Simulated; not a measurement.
These are results of an electronic-structure code, DFT PBE, scalar-relativistic, plane waves, PAW, and for the lanthanide a 4f-in-core norm-conserving potential, not measurements. All cells share a 770 eV cutoff and Γ-centred k meshes spaced at most about 0.3 Å⁻¹ (about 0.25 or finer for metals, 2π included). No spin polarisation.

Temperature and zero-point effects are left out.

Two relaxed structures of Er5Br:

A.

```xyz
6
Lattice="6.4448 0.0000 0.0000 -3.2224 5.5814 0.0000 0.0000 0.0000 5.8533" Properties=species:S:1:pos:R:3 pbc="T T T"
Er   -1.6112    2.7907    2.9266
Er    0.0000    3.7209    0.0000
Er    3.2224    1.8605    0.0000
Er    3.2224    0.0000    2.9266
Er    1.6112    2.7907    2.9266
Br    0.0000    0.0000    0.0000
```

B.

```xyz
6
Lattice="0.0000 4.6122 4.6122 4.6122 0.0000 4.6122 4.6122 4.6122 0.0000" Properties=species:S:1:pos:R:3 pbc="T T T"
Er    5.7428    5.7428    5.7428
Er    5.7428    3.4817    3.4817
Er    3.4817    3.4817    5.7428
Er    3.4817    5.7428    3.4817
Er    2.3061    2.3061    2.3061
Br    0.0000    0.0000    0.0000
```

Question: Which would you expect to be lower, and how large is the difference?

Answer: B is lower, by 200 meV/atom. A has space group P6/mmm (No. 191), 35.1 Å³/atom and no gap on its mesh; B has space group F-43m (No. 216), 32.7 Å³/atom and no gap. Counting Er atoms around Br (those within 1.25 times the shortest such distance or 1.15 times the sum of covalent radii, 1.27 where that leaves under three; a plus sign parts nearer from farther groups; the shortest distance is added where it exceeds 1.18 times the sum of covalent radii), A has Br 6+12 from 3.7 Å and B has Br 16 from 3.8 Å. The denser one is the lower, and pressure would at first widen the difference. Even the lower one lies +0.28 eV/atom against the reference forms of the elements (uncorrected), so neither is stable at this level. In A, Er on a site of symmetry mmm is surrounded by 4 Er at 3.22 Å and 4 Er at 3.47 Å; around Er on a site of symmetry -6m2 lie 6 Er at 3.47 Å, 3 Er at 3.72 Å and 3 Br at 3.72 Å; Br is surrounded by 6 Er at 3.72 Å and 12 Er at 4.35 Å. In B, Er on a site of symmetry 3m is surrounded by 6 Er at 3.20–3.33 Å, 3 Er at 3.82 Å and 3 Br at 3.83 Å; around Er on a site of symmetry -43m lie 12 Er at 3.82 Å and 4 Br at 3.99 Å; around Br lie 16 Er at 3.83–3.99 Å. Both come from invented guesses. The lowest form computed isn't among them: it has space group P6/mmm (No. 191), 30.8 Å³/atom and lies 76 meV/atom below the best shown.

Cells relaxed within their symmetry can be saddle points. Some types were kept out of the candidates beforehand, so the set may lack a known form.

The lanthanide is trivalent by construction, without f bands, f moments or other valences.
